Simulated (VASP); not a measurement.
# Zr (R-3) in VASP: single point with PBE

Aim: the single point of Zr with PBE.

All numbers are computed with VASP 6.6.1; they aren't measurements. Logs are shortened: lines on timing, memory, paths and dates and some standing lists are left out, and cuts for length are marked.

## 1. The crystal as given

It takes space group R-3 (No. 148, trigonal). Conventional cell: a = 10.910 Å, b = 10.910 Å, c = 4.281 Å, α = 90.00°, β = 90.00°, γ = 120.00°. Zr (site symmetry 1) has 2 Zr at 2.09 Å as nearest neighbours.

The cell was built by a generator and needn't be a form met in nature.

## 2. Single point, PBE

Input file INCAR:

```
SYSTEM = Zr
ALGO = Fast
EDIFF = 1E-6
ENCUT = 520
GGA = PE
ISIF = 2
ISMEAR = 0
LASPH = .TRUE.
LCHARG = .FALSE.
LREAL = .FALSE.
LWAVE = .FALSE.
NBANDS = 45
NELM = 100
PREC = Accurate
SIGMA = 0.1
```

Input file KPOINTS:

```
k-points
0
G
  6 6 6
  0 0 0
```

Input file POSCAR:

```
Zr
1.0
    5.4548589792      3.1493643000      1.4271301116
   -5.4548589792      3.1493643000      1.4271301116
    0.0000000000     -6.2987286000      1.4271301116
Zr
6
Direct
    0.5845000000      0.3510000000      0.2465000000
    0.2465000000      0.5845000000      0.3510000000
    0.3510000000      0.2465000000      0.5845000000
    0.4155000000      0.6490000000      0.7535000000
    0.7535000000      0.4155000000      0.6490000000
    0.6490000000      0.7535000000      0.4155000000
```

Potentials or basis: VASP PAW PBE potentials, release 64 (Zr_sv).

Command:

```console
cat potpaw_PBE.64/Zr_sv/POTCAR > POTCAR
mpirun -np 1 vasp_std > vasp.out
```

OUTCAR:

```text
SYSTEM = Zr
   EDIFF = 1E-6
   ENCUT = 520
   GGA = PE
   ISIF = 2
   ISMEAR = 0
   LASPH = .TRUE.
   LREAL = .FALSE.
   NELM = 100
   PREC = Accurate

 ion  position               nearest neighbor table
   1  0.584  0.351  0.246-   5 2.09   6 2.09   3 3.27   2 3.27   3 3.49   2 3.49   4 3.52   4 3.75
                             5 3.87   6 3.87   4 3.88
   2  0.246  0.584  0.351-   4 2.09   6 2.09   3 3.27   1 3.27   1 3.49   3 3.49   5 3.52   5 3.75
                             4 3.87   6 3.87   5 3.88
   3  0.351  0.246  0.584-   5 2.09   4 2.09   1 3.27   2 3.27   1 3.49   2 3.49   6 3.52   6 3.75
                             5 3.87   4 3.87   6 3.88
   4  0.416  0.649  0.754-   2 2.09   3 2.09   6 3.27   5 3.27   6 3.49   5 3.49   1 3.52   1 3.75
                             2 3.87   3 3.87   1 3.88
   5  0.754  0.416  0.649-   1 2.09   3 2.09   6 3.27   4 3.27   4 3.49   6 3.49   2 3.52   2 3.75
                             1 3.87   3 3.87   2 3.88
   6  0.649  0.754  0.416-   2 2.09   1 2.09   4 3.27   5 3.27   4 3.49   5 3.49   3 3.52   3 3.75
                             2 3.87   1 3.87   3 3.88

  LATTYP: Found a trigonal (rhomboedric) cell.
 ALAT       =     6.4583807826
 COS(alpha) =    -0.4267561602

  Lattice vectors:

 A1 = (   5.4548589792,   3.1493643000,   1.4271301116)
 A2 = (  -5.4548589792,   3.1493643000,   1.4271301116)
 A3 = (   0.0000000000,  -6.2987286000,   1.4271301116)

Analysis of symmetry for initial positions (statically):
=====================================================================
 Subroutine PRICEL returns:
 Original cell was already a primitive cell.

 Routine SETGRP: Setting up the symmetry group for a
 trigonal (rhombohedral) supercell.

 Subroutine GETGRP returns: Found  6 space group operations
 (whereof  6 operations were pure point group operations)
 out of a pool of 12 trial point group operations.

The static configuration has the point symmetry S_6 .

Analysis of symmetry for dynamics (positions and initial velocities):
=====================================================================
 Subroutine PRICEL returns:
 Original cell was already a primitive cell.

 Routine SETGRP: Setting up the symmetry group for a
 trigonal (rhombohedral) supercell.

 Subroutine GETGRP returns: Found  6 space group operations
 (whereof  6 operations were pure point group operations)
 out of a pool of 12 trial point group operations.

The dynamic configuration has the point symmetry S_6 .

 Subroutine INISYM returns: Found  6 space group operations
 (whereof  6 operations are pure point group operations),
 and found     1 'primitive' translations

----------------------------------------------------------------------------------------

                                     Primitive cell

  volume of cell :     147.1029

  direct lattice vectors                    reciprocal lattice vectors
     5.454858979  3.149364300  1.427130112     0.091661398  0.052920733  0.233568986
    -5.454858979  3.149364300  1.427130112    -0.091661398  0.052920733  0.233568986
     0.000000000 -6.298728600  1.427130112     0.000000000 -0.105841466  0.233568986

  length of vectors
     6.458380783  6.458380783  6.458380783     0.256431057  0.256431057  0.256431057

  position of ions in fractional coordinates (direct lattice)
     0.584500000  0.351000000  0.246500000
     0.246500000  0.584500000  0.351000000
     0.351000000  0.246500000  0.584500000
     0.415500000  0.649000000  0.753500000
     0.753500000  0.415500000  0.649000000
     0.649000000  0.753500000  0.415500000

  ion indices of the primitive-cell ions
   primitive index   ion index
                 1           1
                 2           2
                 3           3
                 4           4
                 5           5
                 6           6

----------------------------------------------------------------------------------------

 KPOINTS: k-points

Automatic generation of k-mesh.
 Grid dimensions read from file:
 generate k-points for:    6    6    6

 Generating k-lattice:

  Cartesian coordinates                     Fractional coordinates (reciprocal lattice)
     0.015276900  0.008820122  0.038928164     0.166666667 -0.000000000  0.000000000
    -0.015276900  0.008820122  0.038928164    -0.000000000  0.166666667  0.000000000
     0.000000000 -0.017640244  0.038928164     0.000000000  0.000000000  0.166666667

  Length of vectors
     0.042738510  0.042738510  0.042738510

  Shift w.r.t. Gamma in fractional coordinates (k-lattice)
     0.000000000  0.000000000  0.000000000

 Subroutine IBZKPT returns following result:
 ===========================================

 Found     40 irreducible k-points:

 Following reciprocal coordinates:
            Coordinates               Weight
  0.000000  0.000000  0.000000      1.000000
  0.166667 -0.000000  0.000000      6.000000
  0.333333 -0.000000  0.000000      6.000000
  0.500000 -0.000000  0.000000      3.000000
  0.166667  0.166667  0.000000      6.000000
  0.333333  0.166667  0.000000      6.000000
[... 16 lines left out ...]
  0.333333  0.333333  0.166667      6.000000
  0.500000  0.333333  0.166667      6.000000
 [... further k-points ...]
   k-points           NKPTS =     40   k-points in BZ     NKDIM =     40   number of bands    NBANDS=     45
   number of dos      NEDOS =    301   number of ions     NIONS =      6
   total plane-waves  NPLWV = 110592
   dimension x,y,z NGX =    48 NGY =   48 NGZ =   48
   dimension x,y,z NGXF=    96 NGYF=   96 NGZF=   96
   ions per type =               6
   NGX,Y,Z   is equivalent  to a cutoff of  12.36, 12.36, 12.36 a.u.
   NGXF,Y,Z  is equivalent  to a cutoff of  24.71, 24.71, 24.71 a.u.
 SYSTEM =  Zr
   PREC   = accura    normal or accurate (medium, high low for compatibility)
   ISTART =      0    job   : 0-new  1-cont  2-samecut
   ICHARG =      2    charge: 1-file 2-atom 10-const
   ISPIN  =      1    spin polarized calculation?
   LNONCOLLINEAR =      F non collinear calculations
   LSORBIT =      F    spin-orbit coupling
   LASPH  =      T    aspherical Exc in radial PAW
   ENCUT  =  520.0 eV  38.22 Ry    6.18 a.u.  12.01 12.01 12.01*2*pi/ulx,y,z
   NELM   =    100;   NELMIN=  2; NELMDL= -5     # of ELM steps
   EDIFF  = 0.1E-05   stopping-criterion for ELM
   LREAL  =      F    real-space projection
   EDIFFG = 0.1E-04   stopping-criterion for IOM
   NSW    =      0    number of steps for IOM
   IBRION =     -1    ionic relax: 0-MD 1-quasi-New 2-CG
   NFREE  =      0    steps in history (QN), initial steepest desc. (CG)
   ISIF   =      2    stress and relaxation
   ISYM   =      2    0-nonsym 1-usesym 2-fastsym
   POTIM  = 0.5000    time-step for ionic-motion
   TEBEG  =    0.0;   TEEND  =   0.0 temperature during run
   PSTRESS=    0.0 pullay stress
   NELECT =      72.0000    total number of electrons
   NUPDOWN=      -1.0000    fix difference up-down
   EMIN   =  10.00;   EMAX   =-10.00  energy-range for DOS
   EFERMI =   0.00;   METHOD = LEGACY
   ISMEAR =     0;   SIGMA  =   0.10  broadening in eV -4-tet -1-fermi 0-gaus
   EFERMI_NEDOS =   21; number of points for ismear=-14 and -15
   IALGO  =     68    algorithm
   IMIX   =      4    mixing-type and parameters
     AMIX     =   0.40;   BMIX     =  1.00
     AMIX_MAG =   1.60;   BMIX_MAG =  1.00
  volume/ion in A,a.u.               =      24.52       165.45
  Fermi-wavevector in a.u.,A,eV,Ry     =   1.290165  2.438058 22.647246  1.664526
  Thomas-Fermi vector in A             =   2.422013
   LORBIT       =      0    0 simple, 1 ext, 2 COOP (PROOUT), +10 PAW based schemes
   GGA     = PE    functional components
   LHFCALC =     F    Hartree Fock is set to
   AEXX    =    0.0000 exact exchange contribution
   IVDW    =     0    specifies the selected vdW correction
   LEPSILON=     F    determine dielectric tensor
   LRPA    =     F    only Hartree local field effects (RPA)
 non-spin polarized calculation
 RMM-DIIS sequential band-by-band and
 Gauss-broadening in eV      SIGMA  =   0.10
  energy-cutoff  :      520.00
  volume of cell :      147.10
 maximum number of plane-waves:      3978
   NGX = 25   NGY = 25   NGZ = 25

 number of electron      72.0000001 magnetization

 Free energy of the ion-electron system (eV)
  ---------------------------------------------------
  ext. energy  EPLUGINS =         0.00000000
  ---------------------------------------------------
  free energy    TOTEN  =       -35.69957054 eV

  energy without entropy =      -35.68077655  energy(sigma->0) =      -35.69017354

 E-fermi :   7.8161     XC(G=0): -10.3943

 val. band max:        7.8135989977   @ k =  -0.3333   0.1667   0.1667
 cond. band min:       7.8414813712   @ k =  -0.1667   0.1667   0.1667
 fundamental gap:      0.0278823735
 Fermi energy:         7.8160740656

 k-point     1 :       0.0000    0.0000    0.0000
  band No.  band energies     occupation
      1     -42.1428      2.00000
      2     -41.4650      2.00000
      3     -41.4650      2.00000
      4     -40.0577      2.00000
      5     -40.0577      2.00000
      6     -39.2756      2.00000
[... 37 lines left out ...]
     44      10.6688      0.00000
     45      11.1493      0.00000

 k-point     2 :       0.1667   -0.0000    0.0000
  band No.  band energies     occupation
      1     -42.1397      2.00000
      2     -41.4672      2.00000
      3     -41.4652      2.00000
      4     -40.0585      2.00000
      5     -40.0556      2.00000
      6     -39.2766      2.00000
[... 37 lines left out ...]
     44      10.8639      0.00000
     45      11.0145      0.00000

 k-point     3 :       0.3333   -0.0000    0.0000
  band No.  band energies     occupation
      1     -42.1335      2.00000
      2     -41.4716      2.00000
      3     -41.4658      2.00000
      4     -40.0602      2.00000
      5     -40.0515      2.00000
      6     -39.2784      2.00000
[... 37 lines left out ...]
     44      10.6687      0.00000
     45      11.1530      0.00000

 k-point     4 :       0.5000   -0.0000    0.0000
  band No.  band energies     occupation
      1     -42.1304      2.00000
      2     -41.4738      2.00000
      3     -41.4660      2.00000
      4     -40.0610      2.00000
      5     -40.0494      2.00000
      6     -39.2793      2.00000
[... 901 lines left out ...]
     44      10.7139      0.00000
     45      11.3000      0.00000

 k-point    23 :       0.3333    0.3333    0.1667
  band No.  band energies     occupation
      1     -42.1279      2.00000
      2     -41.4790      2.00000
      3     -41.4730      2.00000
      4     -40.0564      2.00000
      5     -40.0512      2.00000
      6     -39.2748      2.00000
[... 37 lines left out ...]
     44      10.4225      0.00000
     45      10.9140      0.00000

 k-point    24 :       0.5000    0.3333    0.1667
  band No.  band energies     occupation
      1     -42.1290      2.00000
      2     -41.4805      2.00000
      3     -41.4715      2.00000
      4     -40.0593      2.00000
      5     -40.0520      2.00000
      6     -39.2709      2.00000
[... 37 lines left out ...]
     44      10.2301      0.00000
     45      10.7616      0.00000

 [... further k-points ...]

------------------------ aborting loop because EDIFF is reached ----------------------------------------

  FORCE on cell =-STRESS in cart. coord.  units (eV):
  Direction    XX          YY          ZZ          XY          YZ          ZX
  --------------------------------------------------------------------------------------
  -------------------------------------------------------------------------------------
  Total       34.5004756     34.5004756      8.9440757     -0.0000002      0.0000000     -0.0000000
  in kB      375.7633485    375.7633485     97.4147683     -0.0000017      0.0000000     -0.0000000
  external PRESSURE =     282.9804885 kB  Pullay stress =       0.0000000 kB

 VOLUME and BASIS-vectors are now :
 -----------------------------------------------------------------------------
  energy-cutoff  :      520.00
  volume of cell :      147.10
      direct lattice vectors                 reciprocal lattice vectors
     5.454858979  3.149364300  1.427130112     0.091661398  0.052920733  0.233568986
    -5.454858979  3.149364300  1.427130112    -0.091661398  0.052920733  0.233568986
     0.000000000 -6.298728600  1.427130112     0.000000000 -0.105841466  0.233568986

 POSITION                                       TOTAL-FORCE (eV/Angst)
 -----------------------------------------------------------------------------------
      1.27371      1.39359      1.68687         4.716402      4.966585     -8.157189
     -1.84374      0.40627      1.68687        -6.659390      1.601231     -8.157189
      0.57003     -1.79986      1.68687         1.942988     -6.567817     -8.157189
     -1.27371     -1.39359      2.59452        -4.716402     -4.966585      8.157189
      1.84374     -0.40627      2.59452         6.659390     -1.601231      8.157189
     -0.57003      1.79986      2.59452        -1.942988      6.567817      8.157189
 -----------------------------------------------------------------------------------
    total drift:                                0.000000     -0.000000      0.000000

  FREE ENERGIE OF THE ION-ELECTRON SYSTEM (eV)
  ---------------------------------------------------
  free  energy   TOTEN  =       -35.6995705387 eV

  energy  without entropy=      -35.6807765457  energy(sigma->0) =      -35.69017354
```

It took 27 min on 1 thread of Intel Xeon Platinum 8488C (Sapphire Rapids), shared host; peak memory 0.42 GiB.

What came out:

```yaml
Free_energy: -35.6996 eV
Pressure: 28.3 GPa
Largest_force: 10.651 eV/Å
Band_gap_on_the_k_mesh: none (metal or under the smearing width)
```

Forces in eV/Å, atoms in the order of the input:
```
Zr   4.716  4.967 -8.157
Zr  -6.659  1.601 -8.157
Zr   1.943 -6.568 -8.157
Zr  -4.716 -4.967  8.157
Zr   6.659 -1.601  8.157
Zr  -1.943  6.568  8.157
```

Caveat: the pressure on the cell as given is tens of GPa; forces of over 1 eV/Å show positions far from the minimum, so gaps and moduli don't describe the material at rest.
